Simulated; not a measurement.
## Two states of NiHS2

```xyz
8
Lattice="5.7928 0.0000 0.0000 0.0000 5.1209 0.0000 0.0000 0.0000 3.5684" Properties=species:S:1:pos:R:3 pbc="T T T"
Ni    0.0000    1.3401    0.0000
Ni    2.8964    3.7807    1.7842
S     2.1943    2.4652    0.0000
S     5.0908    2.6557    1.7842
S     3.8858    0.0727    0.0000
S     0.9894    5.0482    1.7842
H     3.0557    1.0805    0.0000
H     0.1593    4.0404    1.7842
```

Method: r2SCAN, with U_eff = 4.25 eV on Ni d (all-electron-ortho-atomic projectors); PAW, plane waves to 500 eV, 3×4×5 Γ-centred mesh, methfessel-paxton occupations (width 0.0116 eV), atoms fixed.

State A: Ni1 down, Ni2 down (collinear spin). State B: no moments (no spin polarisation).

**Question.** Compare the two self-consistent states.

**Answer.** State A is lower by 185.4 meV an atom at zero smearing.

```csv
state,free energy (meV/atom),largest moment in a small sphere (μB),net moment (μB/cell),gap on mesh (eV),pressure (GPa),largest force (eV/Å)
A,0.0,1.42,2.03,metal,10.1,4.31
B,185.4,0.00,0.00,metal,2.2,4.76
```

Origin: a known structure type with other elements, at an estimated volume, so it need not be a known compound. Caveats: another magnetic order, which this cell may not hold, can open a gap; the k mesh is coarse if the cell is a metal; atoms or cell far from equilibrium.

Run times: of two timed runs behind this (inputs of 8 atoms), the shorter took 2 min of wall time and the longer 4.8 min, on one thread (processor not recorded). The program was a development build.
